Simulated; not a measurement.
Computed with DFT PBE, scalar-relativistic, plane waves, PAW. Settings: cutoff 420 eV, Γ-centred meshes spaced at most about 0.3 Å⁻¹, and about 0.25 Å⁻¹ or finer for metals (2π included), Gaussian smearing. No spin polarisation.

Temperature and zero-point effects are left out.

Problem. Order these relaxed structures of InGa3P2 by energy, lowest first, with the energy over the lowest of them.
A.

```
In Ga P
1.0
     4.79971    0.00000    0.00000
     0.00000    4.79971    0.00000
     0.00000    0.00000    6.00449
In Ga P
1 3 2
Direct
  0.00000 0.00000 0.66507
  0.00000 0.50000 0.98037
  0.50000 0.00000 0.98037
  0.00000 0.00000 0.20518
  0.50000 0.50000 0.15610
  0.50000 0.50000 0.77814
```

B.

```
In Ga P
1.0
     6.37258    0.00000    0.00000
    -3.18629    5.51882    0.00000
     0.00000    0.00000    3.59054
In Ga P
1 3 2
Direct
  0.00000 0.00000 0.00000
  0.00000 0.50000 0.50000
  0.50000 0.50000 0.50000
  0.50000 0.00000 0.50000
  0.66667 0.33333 0.00000
  0.33333 0.66667 0.00000
```

C.

```
In Ga P
1.0
     4.93590    0.00000    0.00000
    -2.46795    4.27461    0.00000
     0.00000    0.00000    9.48425
In Ga P
1 3 2
Direct
  0.00000 0.00000 0.00000
  0.33333 0.66667 0.50000
  0.66667 0.33333 0.50000
  0.00000 0.00000 0.50000
  0.00000 0.00000 0.73971
  0.00000 0.00000 0.26029
```

Solution. B (0 meV/atom), A (81 meV/atom), C (527 meV/atom). Forms: B P6/mmm; A P4mm; C P6/mmm. Counting P atoms around Ga and In (those within 1.25 times the shortest such distance or 1.15 times the sum of covalent radii, 1.27 where that leaves under three; a plus sign parts nearer from farther groups; the shortest distance is added where it exceeds 1.18 times the sum of covalent radii; a slash parts the counts of unlike sites): B has In 6 from 3.7 Å, Ga 4; A has In 4 from 3.5 Å, Ga 4/4+4 from 3.4 Å; C has In 2, Ga 2/6 from 3.6 Å. A holds P–P pairs (shortest 2.27 Å) (bonds between like non-metal atoms; other contacts aren't counted). All come from invented guesses. Even the lowest of the cells shown lies +0.11 eV/atom against the elements.

Cells relaxed within their symmetry can be saddle points. Some types were kept out of the candidates beforehand, so the set may lack a known form.
